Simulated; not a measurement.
Structure search for Ti2AlN3

Level of theory: DFT PBE, scalar-relativistic, plane waves, PAW. Settings: cutoff 420 eV, Γ-centred meshes spaced at most about 0.3 Å⁻¹, and about 0.25 Å⁻¹ or finer for metals (2π included), Gaussian smearing. Spin is collinear in cells that carry moments; the others ran without spin or lost their moments.

The zero of energy is the elements' standard structures at the same level (N₂ as a molecule); no fitted shifts are applied.

Temperature and zero-point effects are left out. Larger cells and other orderings weren't all tried, so the list isn't exhaustive. No dispersion correction is applied, so the spacing and binding between layers, chains or molecules are poorly described (P6/mmm at 28.8 Å³/atom), and this can change margins and order among such cells. Kohn–Sham gaps at this level usually fall short of measured ones. Another magnetic order may lie lower.

Invented guesses were relaxed alike, and ends that match in structure, energy and magnetic state were merged. ΔE counts from the first row. Coordination counts N atoms around Al and Ti (those within 1.25 times the shortest such distance or 1.15 times the sum of covalent radii, 1.27 where that leaves under three; the shortest distance is added where it exceeds 1.18 times the sum of covalent radii). The ends were matched against large subsets of the Crystallography Open Database and the Materials Project, so a missing match doesn't prove that a structure is unreported.

| # | reached from | type and space group | atoms | Å³/atom | coordination | ΔE (meV/atom) | gap on mesh (eV) | moments | in databases |
| --- | --- | --- | --- | --- | --- | --- | --- | --- | --- |
| 1 | Ti and Al ordered on rock salt sites | P-3m1 (No. 164) | 6 | 9.3 | Ti 6, Al 6 | 0 | 0.00 | none | no match |
| 2 | Ti and Al ordered on rock salt sites | I4/mmm (No. 139) | 6 | 9.3 | Ti 6, Al 6 | 24 | 0.00 | none | no match |
| 3 | Ti and Al ordered on rock salt sites | Immm (No. 71) | 6 | 9.3 | Ti 6, Al 6 | 48 | 0.00 | none | no match |
| 4 | Ti and Al ordered on zinc blende sites | P3m1 (No. 156) | 6 | 11.7 | Ti 4, Al 4 | 190 | 0.00 | none | no match |
| 5 | GdAl3Pd2 type (P6/mmm) | P6/mmm (No. 191) | 6 | 11.4 | Ti 6, Al 12 from 3.0 Å | 763 | 0.00 | none | no match |
| 6 | random cell | P6/mmm (No. 191) | 6 | 28.8 | Ti 3, Al 6 from 3.2 Å | 1539 | 0.43 | none | no match |
| 7 | random cell | P4/mmm (No. 123) | 6 | 24.5 | Ti 2, Al 2 | 2345 | 0.00 | parallel, 0.2 μB | no match |
| 8 | random cell | P4/mmm (No. 123) | 6 | 15.9 | Ti 2, Al 8 from 3.1 Å | 2639 | 0.00 | none | no match |

The lowest: Space group P-3m1 (No. 164), trigonal, a = 2.961 Å, c = 7.313 Å. Around Ti lie 6 N at 2.08–2.17 Å, 9 Ti at 2.91–2.96 Å and 3 Al at 3.01 Å; around Al lie 6 N at 2.05 Å, 6 Al at 2.96 Å and 6 Ti at 3.01 Å; N on a site of symmetry -3m has 6 Ti at 2.08 Å; around N on a site of symmetry 3m lie 3 Al at 2.05 Å and 3 Ti at 2.17 Å. Its energy over the elements is −1.49 eV/atom. Whether it is stable depends on the other phases of the system, which aren't compared here. An observed structure of this formula, if there is one, may be missing.

```xyz
6
Lattice="2.9606 0.0000 0.0000 -1.4803 2.5640 0.0000 0.0000 0.0000 7.3131" Properties=species:S:1:pos:R:3 pbc="T T T"
Ti    0.0000    1.7093    4.8359
Ti    1.4803    0.8547    2.4771
Al    0.0000    0.0000    0.0000
N     0.0000    0.0000    3.6565
N     0.0000    1.7093    1.1384
N     1.4803    0.8547    6.1747
```

The second: Space group I4/mmm (No. 139), tetragonal, a = 2.945 Å, c = 12.820 Å. Ti has 6 N at 2.09–2.19 Å, 8 Ti at 2.91–2.95 Å and 4 Al at 3.02 Å; Al is surrounded by 6 N at 2.05–2.08 Å, 4 Al at 2.95 Å and 8 Ti at 3.02 Å; around N on a site of symmetry 4mm lie 1 Al at 2.05 Å and 5 Ti at 2.09–2.17 Å; N on a site of symmetry 4/mmm is surrounded by 4 Al at 2.08 Å and 2 Ti at 2.19 Å. Counting N atoms around Al and Ti, the first and the second both have Ti 6, Al 6. Shaken at random and relaxed again, row 1 came back. Cells without such a test can be saddle points.

```
Ti Al N
1.0
    -1.47259    1.47259    6.41002
     1.47259   -1.47259    6.41002
     1.47259    1.47259   -6.41002
Ti Al N
2 1 3
Direct
  0.67072 0.67072 0.00000
  0.32928 0.32928 0.00000
  0.00000 0.00000 0.00000
  0.15987 0.15987 0.00000
  0.84013 0.84013 0.00000
  0.50000 0.50000 0.00000
```

Some types were kept out of the candidates beforehand, so the set may lack a known form.
